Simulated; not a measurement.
## LuSb (zincblende): gap against strain (epitaxial in the xy plane)

LuSb (zincblende), relaxed with r2SCAN, then strained (epitaxial in the xy plane; changes of length per length, axes as in the cell below) with the atoms relaxed again within the symmetry that is left. Space group F-43m (No. 216), cubic; a = 6.804 Å in the conventional setting, 39.37 Å³ an atom. Around Lu lie 4 Sb at 2.95 Å; around Sb lie 4 Lu at 2.95 Å. Note: simulated data, non-magnetic, for a generated structure that need not be the stable one.

```
CELL_PARAMETERS angstrom
0.00000 3.40204 3.40204
3.40204 0.00000 3.40204
3.40204 3.40204 0.00000
ATOMIC_POSITIONS crystal
Lu 0.00000 0.00000 0.00000
Sb 0.25000 0.25000 0.25000
```

Gaps are the least over each mesh (PBE 6×6×6, r2SCAN 6×6×6, HSE06 4×4×4 when unstrained) and the special points, which keep their unstrained names; stress is the change from the unstrained cell, compression positive.

| strain (%) | free normal strain (%) | gap, PBE (eV) | gap, r2SCAN (eV) | gap, HSE06 (eV) | edges, HSE06 | in-plane stress, r2SCAN (GPa) | energy rise, r2SCAN (meV/atom) |
| --- | --- | --- | --- | --- | --- | --- | --- |
| -4.03 | +5.97 | 1.141 | 1.438 | 1.780 | X | +1.18 | 10.5 |
| -2.13 | +3.32 | 1.332 | 1.631 | 1.983 | X | +0.54 | 2.6 |
| -1.5 | +2.38 | 1.396 | 1.696 | 2.051 | X | +0.37 | 1.2 |
| 0.0 | 0.00 | 1.550 | 1.852 | 2.214 | X | 0.00 | 0.0 |
| +4.73 | -9.96 | 1.196 | 1.496 | 1.827 | X | -0.22 | 5.8 |

Between zero and the nearest strains the slope of the HSE06 gap against strain is +0.109 eV per percent for negative and -0.082 for positive strain; it falls either way, as happens when edge states split or other valleys take over.

Spin-orbit coupling is left out, which matters wherever the heavy atoms make up the band edges.

The meshes of the hybrids are coarse, so their gaps aren't converged to the digits shown.

Wall-clock times with 2 atoms in the input: PBE single point (5 runs), 2.3 to 4.5 s each; r2SCAN single point (5 runs), 5.4 to 8.6 s each; HSE06 single point (5 runs), 27 to 77 s each. They ran on 2 to 4 threads (processor not recorded). This isn't a like-for-like benchmark. The program was a development build.
